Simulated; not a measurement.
Theory: DFT PBE, scalar-relativistic, plane waves, PAW. Settings: cutoff 420 eV, Γ-centred meshes spaced at most about 0.3 Å⁻¹, and about 0.25 Å⁻¹ or finer for metals (2π included), Gaussian smearing. No spin polarisation.

All energies are static (0 K, no zero-point motion).

Question: Order these relaxed structures of Ag3BiAs by energy, lowest first, with the energy over the lowest of them.
A. Space group I4mm (No. 107), tetragonal, a = 4.453 Å, c = 11.774 Å. Ag on a site of symmetry 2mm is surrounded by 2 As at 2.62 Å, 2 Ag at 2.92 Å, 2 Bi at 3.06 Å and 4 Ag at 3.15 Å; Ag on a site of symmetry 4mm is surrounded by 1 As at 2.62 Å, 4 Ag at 2.92 Å and 4 Bi at 3.16 Å; Bi has 8 Ag at 3.06–3.16 Å and 1 As at 3.47 Å; As has 5 Ag at 2.62 Å and 1 Bi at 3.47 Å.
B. Space group P-42_1m (No. 113), tetragonal, a = 6.531 Å, c = 5.330 Å. Ag on a site of symmetry m has 2 As at 2.69 Å, 3 Ag at 2.90–3.00 Å and 3 Bi at 3.01–3.16 Å; Ag on a site of symmetry -4 is surrounded by 2 As at 2.67 Å, 4 Ag at 2.90 Å and 4 Bi at 3.43 Å; around Bi lie 6 Ag at 3.01–3.16 Å, 4 Ag at 3.43 Å and 4 As at 3.64 Å; As is surrounded by 6 Ag at 2.67–2.69 Å and 4 Bi at 3.64 Å.

Answer: A (0 meV/atom), B (49 meV/atom). Counting Ag or Bi atoms around As (for each partner element, those within 1.25 times its shortest distance or 1.15 times the sum of covalent radii, where it is the nearest in units of that sum or under 1.3): A has As 5; B has As 6. Both come from invented guesses. Even the lowest of the cells shown lies +0.11 eV/atom against the elements.

Spin–orbit coupling, which can matter for Bi, is left out. Cells relaxed within their symmetry can be saddle points. Some candidate types were left out of the draw beforehand, so a known form may be missing.
